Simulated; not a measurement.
# Random fluorite-type (Ti, Sn, Zr)O2 solid solution (96 atoms): where an added charge goes, part 2 of 4

Does an extra electron or hole in random fluorite-type (Ti, Sn, Zr)O2 solid solution (96 atoms) stay spread out, or do the atoms trap it?

Kohn-Sham DFT, PBE, PAW (set soft_1), plane waves; PAW set soft_1.

The cell: 12 Zr, 64 O, 12 Ti and 8 Sn. Sampling is at Γ alone, for a cell whose shortest periodic width is 10 Å.

So far. Step 2 (Single point at the start): The r.m.s. force at the start is 1.0 eV/Å. Step 3 (Relaxation): The relaxation converged after 17 steps, 18.7 eV below its start, with a largest force component of 0.035 eV/Å.

## (4) Single point at the relaxed geometry

One more single point at the end of the walk gives the fuller output and checks the residual forces.

Contents of input.yaml:

```yaml
crystal:
  lattice:
    - [9.966, 0.0, 0.0]
    - [0.0, 9.966, 0.0]
    - [0.0, 0.0, 9.966]
  atoms:
    - { symbol: Zr, position: [0.00732, 0.00078, 0.99697] }
    - { symbol: O, position: [0.12168, 0.16072, 0.13442] }
    - { symbol: O, position: [0.33488, 0.42396, 0.4053] }
    - { symbol: Ti, position: [0.99356, 0.25998, 0.23709] }
    - { symbol: O, position: [0.08052, 0.33143, 0.39008] }
    - { symbol: O, position: [0.38623, 0.10803, 0.10545] }
    [... 84 atom lines left out ...]
    - { symbol: Ti, position: [0.74752, 0.49085, 0.74399] }
    - { symbol: O, position: [0.9209, 0.67531, 0.90885] }
    - { symbol: O, position: [0.62087, 0.89808, 0.60524] }
    - { symbol: Sn, position: [0.75089, 0.76699, 0.50356] }
    - { symbol: O, position: [0.88066, 0.83585, 0.65297] }
    - { symbol: O, position: [0.6629, 0.59449, 0.88053] }
kpoints:
  mp_grid: { grid: [1, 1, 1] }
hamiltonian:
  xc: pbe
  pseudopotentials: { kind: paw, paw: { folder: soft_1 } }
scf:
  occupations: { method: fermi_dirac, width: 0.05 }
output:
  forces: true
  stress: true
  populations: true
  dos:
    method: { smearing: { sigma: 0.15 } }
    de: 0.1
    projected: { site_lists: { O: [O], Sn: [Sn], Ti: [Ti], Zr: [Zr] } }
  eigenvalues: true
  write_density: true
  write_potential: true
  volumetric_format: npy
```

On the command line:

```console
> dft run input.yaml --threads 4 --pin off --max-ram 8192MiB --backend cpu --events-out ev --progress --plain --runs-dir out
```

Standard output:

```text
[...]
Crystal: 96 atoms, lattice volume = 989.835 Å³
Basis set: ecut = 420 eV, 19381 PW (Γ), exchange–correlation on 144×144×144 points (8 copies of the dense FFT grid, shifted against one another)
Bands: 488, of which v1, the nominal top of the filled ones, is band 392 counted from 1 (391 counted from 0)
Symmetry: 1 space group operations
[...]
k-points: 1
[...]
SCF iter   1: F=—  HF=-164826.450543 eV  |F-HF|=—  |Δ(HF+E_count)|=         —  Δρ=7.35e-2  dr2=7.28e1  ethr=3.10e-3  ⟨swp⟩=5.0  Hψ=1612  notcnv=0  defer=39
[...]
SCF iter  10: F=-164811.929664 eV  HF=-164811.929664 eV  |F-HF|=7.74e-9  |Δ(HF+E_count)|=   2.12e-7  Δρ=2.41e-6  dr2=5.86e-8  ethr=1.28e-11  ⟨swp⟩=18.0  Hψ=3986  notcnv=0
SCF 1 converged in 10 iterations: F = -164811.929664 eV  dr2 = 5.86e-8
[...]
SCF converged after 10 iterations
Free energy (F): -164811.929664 eV
[...]
Internal energy: -164811.929664 eV  (E = F + TS)
E sigma→0 (E₀):  -164811.929664 eV
Fermi energy:    12.672486 eV
[...]
--- Forces (eV/Å), atoms counted from 1 ---
  atom   1  Zr    -0.00359186    -0.00519359    -0.00192049
  atom   2  O      0.00348571    -0.00185336     0.00316121
  atom   3  O      0.00701730     0.00755583     0.00089126
  atom   4  Ti     0.00268052     0.00485473    -0.00727490
  atom   5  O      0.00753470    -0.00565175     0.00277489
  atom   6  O     -0.00605398     0.00348109    -0.00237815
  atom   7  Zr    -0.01554463     0.00397515    -0.00802285
  atom   8  O     -0.00179439    -0.00903253     0.00791185
  atom   9  O     -0.00237421    -0.00092056     0.00836691
  atom  10  Sn     0.01203273     0.00429432     0.00282070
  atom  11  O      0.00496433    -0.00747842     0.01037633
  atom  12  O      0.00206722     0.00605268     0.00461094
  atom  13  Zr     0.00492602    -0.00122678     0.01166891
  atom  14  O      0.00102777     0.00941357    -0.01222679
[...]
atom  95  O     -0.00648332     0.00129256    -0.00145493
  atom  96  O     -0.00191715    -0.00036871    -0.00315457
  max |Σ_I F_I| component: 4.58e-5 eV/Å
--- Stress (GPa, compression-positive) ---
       11.279392       0.560659      -0.233905
        0.560659      19.705104       0.411824
       -0.233905       0.411824      10.268764
  P = ⅓ Tr σ = 13.7511 GPa (137.511 kbar)
--- Band table (eV) ---
[...]
--- Löwdin populations: 96 sites ---
  site symbol       q [e]
     0     Zr     10.5522
     1      O      6.7230
     2      O      6.6620
[...]
95      O      6.6629
  spilling = 0.003935 (of n_electrons = 784.000000)
```

Elapsed: 28 s, on 4 threads of Arm Neoverse V1, shared host; peak memory 1.7 GiB.

Numbers from this run:

- free energy: -164811.9297 eV
- free energy per atom: -1716.7909 eV/atom
- SCF cycles: 10
- pressure: 13.75 GPa
- r.m.s. force component: 0.00814 eV/Å
- longest force: 0.03826 eV/Å
- Fermi energy: 12.67 eV
- gap (highest filled to lowest empty level): 2.459 eV
- spilling of the projection: 0.003935

Löwdin charges by element and coordination (they lack the spilled electrons, 0.032 e an atom on average):

| element | coordination | atoms | mean charge (e) | spread | least | most |
| --- | --- | --- | --- | --- | --- | --- |
| O | all | 64 | -0.7 | 0.0404 | -0.787 | -0.608 |
| O | 3 | 23 | -0.673 | 0.0401 | -0.780 | -0.608 |
| O | 4 | 41 | -0.715 | 0.032 | -0.787 | -0.668 |
| Sn | all | 8 | 1.71 | 0.0113 | 1.69 | 1.72 |
| Sn | 6 | 1 | 1.71 | 0 | 1.71 | 1.71 |
| Sn | 7 | 6 | 1.70 | 0.0123 | 1.69 | 1.72 |
| Sn | 8 | 1 | 1.71 | 0 | 1.71 | 1.71 |
| Ti | all | 12 | 1.40 | 0.0116 | 1.38 | 1.43 |
| Ti | 6 | 3 | 1.40 | 0.008 | 1.39 | 1.41 |
| Ti | 7 | 9 | 1.40 | 0.0124 | 1.38 | 1.43 |
| Zr | all | 12 | 1.45 | 0.0156 | 1.43 | 1.48 |

Density of states as counts of states in windows of 1 eV (from the Fermi level), total and the larger projections:

```csv
from (eV),to (eV),total,O p,Ti d,Zr d
-14,-10,0.0,0.0,0.0,0.0
-10,-9,0.5,0.3,0.0,0.0
-9,-8,8.3,4.9,0.2,0.3
-8,-7,8.0,4.9,0.2,0.3
-7,-6,37.9,27.0,2.9,3.8
-6,-5,65.8,49.1,6.0,5.8
-5,-4,72.1,57.2,5.6,4.5
-4,-3,71.5,60.6,4.3,3.0
-3,-2,72.7,64.2,3.4,2.6
-2,-1,47.2,44.1,1.2,0.9
-1,1,0.0,0.0,0.0,0.0
1,2,31.2,3.4,24.0,1.5
2,3,44.0,6.4,27.2,6.0
3,4,53.6,9.2,19.6,18.7
4,5,49.3,11.1,15.7,15.9
```

Between -26 and -14 eV lie 208 more states.

The levels nearest the highest filled one (over half full), pooled over k-points and spins:

```
level less the highest filled one (eV)  occupation
                                -0.226           2
                                -0.210           2
                                 -0.15           2
                                -0.105           2
                               -0.0523           2
                                     0           2
                                  2.46           0
                                  2.69           0
                                  2.75           0
                                  2.77           0
                                  2.82           0
                                  2.84           0
```

Valence density in the ac plane at fractional y = 0.001, with atoms of Zr and Ti and Sn within 0.2 Å of it. It is the smooth field of the valence electrons, not physical close to the nuclei.

Values in units of 1e0 e/Å³, 13 rows by 16 columns, each cell a mean:
```
3.2 1.2 0.2 0.1 0.0 0.1 0.5 5.7 7.0 1.0 0.2 0.1 0.1 0.3 0.5 2.3
0.3 0.2 0.3 0.2 0.1 0.2 0.3 0.5 0.6 0.3 0.2 0.3 0.4 0.5 0.4 0.2
0.0 0.1 0.6 3.8 2.5 0.4 0.2 0.1 0.1 0.1 0.5 2.5 2.9 0.8 0.1 0.0
0.0 0.1 1.1 7.4 5.0 0.4 0.1 0.0 0.0 0.1 0.6 3.2 3.5 1.0 0.1 0.0
0.1 0.2 0.3 0.7 0.7 0.5 0.2 0.1 0.1 0.2 0.3 0.5 0.7 0.5 0.3 0.1
2.2 0.8 0.2 0.1 0.3 0.5 0.5 2.1 1.7 0.3 0.2 0.1 0.2 0.5 0.5 1.5
4.0 1.7 0.2 0.1 0.1 0.1 1.1 8.1 6.7 0.6 0.2 0.1 0.1 0.1 0.4 3.1
1.2 0.5 0.4 0.2 0.1 0.1 0.4 1.6 1.2 0.4 0.6 0.3 0.1 0.2 0.3 0.8
0.1 0.1 0.3 0.8 1.0 0.5 0.6 0.4 0.1 0.2 0.4 1.0 1.3 0.5 0.2 0.1
0.0 0.1 0.5 3.2 3.9 1.5 0.3 0.2 0.1 0.1 0.4 3.1 4.0 1.6 0.1 0.0
0.0 0.1 0.3 1.8 2.4 0.7 0.1 0.1 0.0 0.1 0.3 1.5 2.2 0.7 0.2 0.1
0.5 0.3 0.4 0.3 0.2 0.2 0.2 0.2 0.2 0.3 0.5 0.3 0.1 0.2 0.3 0.4
3.6 1.4 0.3 0.1 0.1 0.1 0.4 3.0 3.7 0.6 0.2 0.1 0.1 0.1 0.4 2.7
```
Columns run along a (10.0 Å), rows up along c (10.0 Å). Atoms in or near the plane, at fractional coordinates: Zr at (0.01, 0.00), Zr at (0.25, 0.24), Zr at (0.01, 0.50), Ti at (0.23, 0.74), Sn at (0.50, 0.97), Zr at (0.76, 0.25), Sn at (0.48, 0.49), Zr at (0.75, 0.75).

Electrostatic potential energy in the ac plane at fractional y = 0.001, with atoms of Zr and Ti and Sn within 0.2 Å of it. With pseudopotentials it is smooth inside the atoms' cores, unlike the true potential.

Ten even steps from '0' (-46 eV) to '9' (17 eV), each cell a mean:
```
0037999999865996589999999730
2368999999974675689999999863
7789999999987556899999999987
9999987789999888998766789999
9999743468999999997311268999
9998522237999999986100048999
9998522247999999986200148999
9999743468999999998532479999
8999987889999999999877889998
5689999999987668999999999986
0158999999864555799999999851
0027999999856995689999999720
0037999999856995699999999730
2468999999875545899999999864
7889999999988778999999999988
9999987678999999999865689999
9999852126899999998411158999
9998720003799999997200037999
9999720003799999997300037999
9999853236899999998632468999
8999987778999999999887889999
6689999999999888999999999986
1258999999986545899999999852
0037999999864785589999999720
```
Columns run along a (10.0 Å; values clipped at the 3rd and 97th percentile), rows up along c (10.0 Å). Atoms in or near the plane, at fractional coordinates: Zr at (0.01, 0.00), Zr at (0.25, 0.24), Zr at (0.01, 0.50), Ti at (0.23, 0.74), Sn at (0.50, 0.97), Zr at (0.76, 0.25), Sn at (0.48, 0.49), Zr at (0.75, 0.75).

Filled and empty levels are parted by 2.46 eV at Γ alone; the mesh holds the band edges only if they fold onto it, so the gap at this level can be narrower or closed, while semilocal functionals tend to narrow gaps against experiment. Mean Löwdin charges: O -0.70, Sn +1.71, Ti +1.40, Zr +1.45 e (they miss 0.39 % of the electrons, so they add up to more than the cell's charge). The largest share in the top eV of filled states is O p (93 % of the projected weight), and in the lowest eV of empty states Ti d (77 % of the projected weight).

## (5) An extra electron, atoms held

The electron count changes by one with the atoms held: a vertical process, on a uniform background, with spin and a narrow Fermi–Dirac smearing. Its energy against the neutral cell hangs on the program's zero of potential.

input.yaml, the sections that differ from step 4:

```yaml
crystal:
  lattice:
    - [9.966, 0.0, 0.0]
    - [0.0, 9.966, 0.0]
    - [0.0, 0.0, 9.966]
  atoms:
    [... the 96 atom lines of step 4 ...]
total_charge: -1
scf:
  occupations: { method: fermi_dirac, width: 0.01 }
  lower_state_search: "off"
magnetization:
  spin_polarized: true
  initial_magnetization: 1
# kpoints, hamiltonian, output: as in step 4
```

Standard output:

```text
[...]
Crystal: 96 atoms, lattice volume = 989.835 Å³
Basis set: ecut = 420 eV, 19381 PW (Γ), exchange–correlation on 144×144×144 points (8 copies of the dense FFT grid, shifted against one another)
Bands: 489, of which v1, the nominal top of the filled ones, is band 393 counted from 1 (392 counted from 0)
Symmetry: 1 space group operations
[...]
k-points: 1
[...]
Starting moments: Σ|m| = 1 μB on 96 of 96 sites
[...]
SCF iter   1: F=—  HF=-164811.881170 eV  |F-HF|=—  |Δ(HF+E_count)|=         —  Δρ=3.63e-2 (↑3.63e-2 ↓3.63e-2)  dr2=7.47e1  dr2_m=2.06e-1  M=1.000 μB ∫|m|=1.045 μB  β_m=1.00  ethr=3.10e-3  ⟨swp⟩=5.0  Hψ=3116  notcnv=0  defer=94
[...]
spin=Collinear: Resta preconditioning applied to the charge; magnetization (m = ρ↑ − ρ↓) channel mixes plain (no charge-response kernel on spin).
SCF iter   2: F=—  HF=-164803.212351 eV  |F-HF|=—  |Δ(HF+E_count)|=         —  Δρ=2.40e-2 (↑2.40e-2 ↓2.35e-2)  dr2=3.10e1  dr2_m=1.12e-1  M=0.940 μB ∫|m|=1.035 μB  β_m=0.30  ethr=3.10e-3  ⟨swp⟩=3.0  Hψ=1867  notcnv=0  defer=171
[...]
SCF iter   7: F=—  HF=-164797.950369 eV  |F-HF|=—  |Δ(HF+E_count)|=   4.20e-2  Δρ=1.52e-3 (↑1.52e-3 ↓1.36e-3)  dr2=5.62e-2  dr2_m=7.70e-3  M=0.993 μB ∫|m|=1.101 μB  β_m=0.30  ethr=2.03e-5  ⟨swp⟩=4.5  Hψ=863  notcnv=0  defer=165
[...]
spin-set hold released at iteration 7 (site moments contracting): the magnetisation degrees of freedom join the quasi-Newton model from the next iteration; the mixer history was flushed
SCF iter   8: F=—  HF=-164797.961817 eV  |F-HF|=—  |Δ(HF+E_count)|=   1.14e-2  Δρ=1.10e-3 (↑1.10e-3 ↓1.04e-3)  dr2=3.23e-2  dr2_m=4.20e-3  M=0.995 μB ∫|m|=1.107 μB  β_m=0.65  ethr=7.16e-6  ⟨swp⟩=4.0  Hψ=851  notcnv=0  defer=165
SCF iter   9: F=—  HF=-164797.989845 eV  |F-HF|=—  |Δ(HF+E_count)|=   2.80e-2  Δρ=8.70e-4 (↑8.70e-4 ↓4.60e-4)  dr2=2.27e-2  dr2_m=8.07e-4  M=0.998 μB ∫|m|=1.124 μB  β_m=0.55  ethr=4.11e-6  ⟨swp⟩=5.0  Hψ=1637  notcnv=0  defer=165
[...]
SCF iter  18: F=-164797.993506 eV  HF=-164797.993507 eV  |F-HF|=1.63e-8  |Δ(HF+E_count)|=   2.32e-8  Δρ=9.56e-7 (↑9.56e-7 ↓7.08e-7)  dr2=2.92e-8  dr2_m=8.13e-10  M=0.998 μB ∫|m|=1.130 μB  β_m=0.59  ethr=6.79e-12  ⟨swp⟩=5.0  Hψ=5277  notcnv=0
SCF iter  19: F=-164797.993507 eV  HF=-164797.993507 eV  |F-HF|=9.02e-10  |Δ(HF+E_count)|=   1.34e-9  Δρ=3.22e-7 (↑3.22e-7 ↓2.40e-7)  dr2=4.45e-9  dr2_m=8.51e-11  M=0.998 μB ∫|m|=1.130 μB  ethr=3.73e-12  ⟨swp⟩=5.0  Hψ=5032  notcnv=0
SCF 1 converged in 19 iterations: F = -164797.993507 eV  dr2 = 4.45e-9
[...]
SCF converged after 19 iterations
Magnetization: 0.9979 μB (392.9989 up, 392.0011 down)
Absolute magnetization: 1.1275 μB (∫|ρ↑−ρ↓|, with the PAW one-centre terms)
[...]
Per-site moments (μB) at R_I (Å): [(0.00954917, 0.835029), (-0.00190684, 0.788712), (8.468797e-5, 0.780951), (0.061929, 0.780794), (0.000475258, 0.780794), [...]
Free energy (F): -164797.993507 eV
[...]
Internal energy: -164797.993254 eV  (E = F + TS)
E sigma→0 (E₀):  -164797.993380 eV
Entropy (-TS):   -0.000253 eV (-0.003 meV/atom)
Fermi energy:    14.041760 eV
[...]
Σ components = -164797.993507   (vs F -164797.993507, Δ=0.00e0)
--- Forces (eV/Å), atoms counted from 1 ---
  atom   1  Zr    -0.07597468     0.31333410    -0.04305278
  atom   2  O      0.04394991    -0.11563988     0.06746847
  atom   3  O      0.01068550     0.05247294     0.03826592
  atom   4  Ti    -0.22582443    -0.06474488    -0.26860546
[...]
atom  96  O      0.16126995     0.18320351    -0.01400369
  max |Σ_I F_I| component: 6.01e-6 eV/Å
--- Stress (GPa, compression-positive) ---
       11.211113       0.631007      -0.148214
        0.631007      19.574430       0.235877
       -0.148214       0.235877      10.502208
  P = ⅓ Tr σ = 13.7626 GPa (137.626 kbar)
--- Band table (eV) ---
[...]
--- Löwdin populations: 96 sites ---
  site symbol       q [e]    m [muB]
     0     Zr     10.5760     0.0288
     1      O      6.7272    -0.0026
     2      O      6.6678     0.0001
[...]
95      O      6.6713    -0.0033
  spilling = 0.003964 (of n_electrons = 785.000000)
```

It took 87 s on 4 threads; peak memory 2.8 GiB.

An extra electron, atoms held: the energy stands 13.9 eV above that of the reference, with a moment of 1.00 μB.

The levels nearest the highest filled one (over half full), pooled over k-points and spins:

```
level less the highest filled one (eV)  occupation
                                 -2.58           1
                                 -2.52           1
                                 -2.52           1
                                     0       0.998
                                 0.133       0.001
                                 0.139       0.001
                                 0.167           0
                                 0.205           0
```

Spin density in the ac plane at fractional y = 0.001, with atoms of Zr and Ti and Sn within 0.2 Å of it.

Values in units of 1e-2 e/Å³, 13 rows by 16 columns, each cell a mean:
```
0.7 0.1 0.0 0.0 0.0 0.0 0.0 0.0 0.0 0.0 0.0 0.0 0.0 0.0 0.0 0.2
0.6 0.3 0.0 0.0 0.0 0.0 0.0 0.0 0.1 0.1 0.1 0.0 0.0 0.0 0.1 0.4
0.2 0.2 0.5 0.4 0.2 0.0 0.0 0.0 0.1 0.2 0.4 0.2 0.1 0.1 0.1 0.2
0.1 0.1 0.4 0.9 1.3 0.3 0.0 0.0 0.0 0.1 0.2 0.1 0.2 0.4 0.1 0.1
0.0 0.0 0.0 0.0 0.0 0.0 0.0 0.0 0.0 0.0 0.0 0.0 0.0 0.0 0.0 0.0
0.0 0.0 0.0 0.0 0.0 0.0 0.0 0.0 0.0 0.0 0.0 0.0 0.0 0.0 0.0 0.0
0.0 0.0 0.0 0.0 0.0 0.0 0.0 0.0 0.0 0.0 0.0 0.0 0.0 0.0 0.0 0.0
0.0 0.0 0.0 0.0 0.0 0.0 0.0 0.0 0.0 0.0 0.0 0.0 0.0 0.0 0.0 0.0
0.0 0.0 0.0 0.0 0.0 0.0 0.0 0.0 0.0 0.0 0.0 0.0 0.0 0.0 0.0 0.0
0.1 0.1 0.1 0.1 0.0 0.1 0.0 0.0 0.0 0.1 0.2 0.1 0.1 0.3 0.1 0.1
0.2 0.1 0.0 0.0 0.0 0.1 0.1 0.1 0.1 0.1 0.1 0.0 0.0 0.1 0.2 0.2
0.7 0.1 0.0 0.0 0.0 0.0 0.0 0.0 0.1 0.0 0.0 0.0 0.0 0.0 0.1 0.5
0.5 0.0 0.0 0.0 0.0 0.0 0.0 0.0 0.0 0.0 0.0 0.0 0.0 0.0 0.0 0.2
```
Columns run along a (10.0 Å), rows up along c (10.0 Å). Atoms in or near the plane, at fractional coordinates: Zr at (0.01, 0.00), Zr at (0.25, 0.24), Zr at (0.01, 0.50), Ti at (0.23, 0.74), Sn at (0.50, 0.97), Zr at (0.76, 0.25), Sn at (0.48, 0.49), Zr at (0.75, 0.75).

(Part 2 of 4 ends here.)

[Long decimals in the printed logs are rounded to 6 places.]

[Logs are printed without paths, hosts, clocks, repeated set-up lines and the standing remarks that a program may print on its own settings, such as how far it seeks lower states.]

[Hosts, paths, dates, database ids (printed as entryN), source tags and the programs' standing remarks are cut or masked in the printed files.]
